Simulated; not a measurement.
**Ionic part of the dielectric constant of Cs₂PdCl₄, mode by mode**

These are results of an electronic-structure code, DFT PBE, scalar-relativistic, plane waves, PAW, not measurements. Cutoff 420 eV, 6×6×6 k-points (Γ-centred), fixed occupations. No spin polarisation. Phonons by linear response, acoustic sum rule imposed.

Space group I4/mmm (No. 139), tetragonal, a = 7.671 Å, c = 9.450 Å. Around Cs lie 8 Cl at 3.62 Å; around Pd lie 4 Cl at 2.33 Å; Cl has 1 Pd at 2.33 Å, 2 Cl at 3.30 Å and 4 Cs at 3.62 Å.

The cell was found from a structure generator's guess, not taken from experiment. Spin–orbit coupling is left out, which matters for heavy elements. Modes under 40 cm⁻¹ are poorly fixed.

The primitive cell has V = 278.06 Å³ and ε∞,yy = 2.677. Each polar mode adds Δε = (4.92064×10⁷/V)·S/ν² along y, with S its oscillator strength in e²/amu, ν in cm⁻¹ and V in Å³.

Problem. From these modes, find each Δε and ε0,yy.
```
ν (cm⁻¹)  S_yy (e²/amu)
   54.40        0.04132
  164.81        0.00388
  304.99        0.08774
```

Solution.
| ν (cm⁻¹) | Δε |
| --- | --- |
| 54.40 | 2.47 |
| 164.81 | 0.03 |
| 304.99 | 0.17 |

The sum is 2.67, so ε0,yy = 5.35; the run's tensor has 5.34.

Problem. Where do the longitudinal modes lie for a wave vector along y?

Solution. At 74.11, 165.60, 314.66 cm⁻¹. The Lyddane–Sachs–Teller product Π(ν_LO/ν_TO)² = 1.99 agrees with ε0/ε∞ = 1.99.

Timing: the PBE phonon run behind this took 7.2 min of wall time on 3 threads of Arm Neoverse V2, with a peak memory of 5.2 GiB. The command was `dft run input.yaml --threads 3 --pin off --max-ram 7680MiB --backend cpu --events-out ev --progress --plain --runs-dir out`. The host was shared, and the program was a development build.
